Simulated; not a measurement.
# HfTe2

```xyz
3
Lattice="3.9807 0.0000 0.0000 -1.9903 3.4474 0.0000 0.0000 0.0000 7.1781" Properties=species:S:1:pos:R:3 pbc="T T T"
Hf    0.0000    0.0000    0.0000
Te    0.0000    2.2983    1.7692
Te    1.9903    1.1491    5.4089
```

Atoms are numbered in the order listed.

Conventional cell: a = 3.981 Å, b = 3.981 Å, c = 7.178 Å, α = 90.00°, β = 90.00°, γ = 120.00°. Around Hf (atom 1) lie 6 Te at 2.90 Å. Te (atom 2) has 3 Hf at 2.90 Å as nearest neighbours.

The cell was built from the CdI2 type and relaxed in the same program, and has space group P-3m1; it needn't be a known or the stable phase.

No spin–orbit coupling, which matters for the heavy atoms here.

Levels of theory: DFT, PBE, all-electron LAPW, scalar-relativistic; DFT, PBE, PAW with the program's default frozen-core files, scalar-relativistic.

For LAPW: a Γ-centred 10×10×6 k mesh, Fermi–Dirac smearing of 0.03 eV, basis error target 1 meV/atom, no spin polarisation. PAW takes a cutoff of 420 eV at this cell. The runs share mesh, smearing and spin set-up. Values come from LAPW unless marked.

- Bader charges (from the PAW run): Hf1 +1.69, Te2 -0.85 e
- Band gap: none: bands cross the Fermi level, a metal
- Pressure at this cell: 0.02 GPa
- Volume per atom: 32.83 Å³

Give the computed value. Density of states at the Fermi level (0.2 eV bin).

0.37 states/eV per cell.

Predict this quantity. Löwdin charges (with 0.16 e of the cell spilling out of the atomic basis, so their sizes and signs hang on that basis).

Hf1 0.48, Te2 -0.16 e.

Of two timed runs behind this (inputs of 3 atoms), the shorter needed 37 s of wall time and the longer 91 s, on one thread (processor not recorded). The program was a development build.
